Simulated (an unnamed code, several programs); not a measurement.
MgZnTe₂, ordered on the zincblende lattice (R3m) with 4 atoms a cell, relaxed with r2SCAN in the unnamed code (plane waves, PAW): the symmetry is R3m (No. 160, trigonal); a = 4.438 Å, c = 21.915 Å in the conventional setting, 31.15 Å³ an atom. Around Mg lie 4 Te at 2.75–2.80 Å; around Zn lie 4 Te at 2.65–2.70 Å; around Te lie 1 Zn at 2.65 Å and 3 Mg at 2.75 Å; around Te lie 3 Zn at 2.70 Å and 1 Mg at 2.80 Å. The cell was then scaled with its shape and fractional coordinates held, which makes it stiffer than a relaxed compression. Spin-unpolarised throughout. Whether this structure exists isn't addressed.

```tsv
V (Å³/atom)	E (meV/atom)
29.278	16.65
31.146	0.00
32.081	3.56
33.015	13.51
```

Q: Pass a cubic E = c₀ + c₁u + c₂u² + c₃u³, with u = V − 31.380 Å³, through these points.

A: c₀ = 0.23, c₁ = +1.957, c₂ = 4.155, c₃ = -0.2343 (meV and Å³).

Q: Where is the minimum, and what bulk modulus follows?

A: dE/du = 0 at u = -0.231, so V₀ = 31.15 Å³. B = V₀ d²E/dV² = 31.15 × (2c₂ + 6c₃u) = 31.15 × 8.635 = 269 meV/Å³, and 1 meV/Å³ is 0.16022 GPa: 43 GPa. A third-order Birch-Murnaghan fit to all five points gives 31.14 Å³ and 43 GPa.

Q: Predict the energy and the pressure at the withheld volume, 30.212 Å³.

A: With u = -1.168: E ≈ 3.99 meV and P = −dE/dV ≈ +1.40 GPa. The run gives 3.93 meV and, from its stress, +1.39 GPa.

Run times: 5 of the runs behind this (r2SCAN single point; inputs of 4 atoms) took 16 to 17 s of wall time each (median 17 s), on 2 threads of Arm Neoverse V1. Launch command: `dft run input.yaml --threads 2 --pin off --max-ram 2764MiB --backend cpu --events-out ev --progress --plain --runs-dir out`. The hosts were shared, and the unnamed code was a development build.
